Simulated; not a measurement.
A generator proposed this cell of La2S5.

```cif
data_structure
_symmetry_space_group_name_H-M 'P 1'
_symmetry_Int_Tables_number 1
_cell_length_a 5.6516
_cell_length_b 5.6516
_cell_length_c 7.3895
_cell_angle_alpha 96.559
_cell_angle_beta 96.559
_cell_angle_gamma 45.826
_cell_volume 167.98
loop_
_atom_site_label
_atom_site_type_symbol
_atom_site_fract_x
_atom_site_fract_y
_atom_site_fract_z
_atom_site_occupancy
La1 La 0.57714 0.57714 0.71901 1
La2 La 0.42286 0.42286 0.28099 1
S1 S 0.86324 0.86324 0.56733 1
S2 S 0.71260 0.71260 0.14445 1
S3 S 0.28740 0.28740 0.85555 1
S4 S 0.13676 0.13676 0.43267 1
S5 S 0.00000 0.00000 0.00000 1
```

All numbers below come from DFT PBE, scalar-relativistic, plane waves, PAW. Plane waves to 420 eV, a k mesh through Γ of 4×4×4 on the computed 7-atom cell and Gaussian smearing (0.10 eV); no spin polarisation.

The zero of energy is the elements' standard structures at the same level; no fitted shifts are applied.

Problem. How far from equilibrium is it?

Solution. The pressure is -7.4 GPa (the mean over three directions, positive in compression), the largest force is 1.94 eV/Å, and the energy is −0.89 eV/atom against the elements. The shortest distance is 3.13 Å.

Problem. How much does it gain on relaxing, and where does it end?

Solution. Relaxing gains about 0.44 eV/atom (the start's value is from the coarse mesh, so the gain is rough) in 20 ionic steps and ends at −1.33 eV/atom on the finer mesh. The symmetry stays C2/m (No. 12). The volume per atom grows by 2.0 %, from 24.0 to 24.5 Å³. The shortest distance goes from 3.13 Å (S–S) to 2.09 Å (S–S). Conventional cell: a = 10.113 Å, b = 4.191 Å, c = 8.445 Å, β = 106.7°. Around La lie 8 S at 2.95–2.98 Å; S on a site of symmetry m is surrounded by 1 S at 2.09 Å and 2 La at 2.97 Å; around S on a second site of symmetry m lie 4 La at 2.95–2.98 Å and 2 S at 2.97 Å; 1 more site not described.

The last run used a 10×10×6 mesh (in the run's order of axes) for its 7-atom cell and Gaussian smearing of 0.10 eV. The reference form of S is held partly by dispersion forces, which this level lacks. The relaxation can't lower the symmetry of the start. Symmetry constrained the relaxation, so the result can be a saddle point.

Wall-clock times with 7 atoms in the input, where recorded: PBE single point, 18 s; PBE cell relaxation (2 runs), 6.3 to 13 min each. They ran on one thread of Arm Neoverse N1. Launch command: `dft run input.yaml --threads 1 --pin off --max-ram 2560MiB --backend cpu --events-out ev --progress --plain --runs-dir out`. The times give a sense of scale, and aren't a controlled comparison. The hosts were shared with other jobs. The program was a development build.
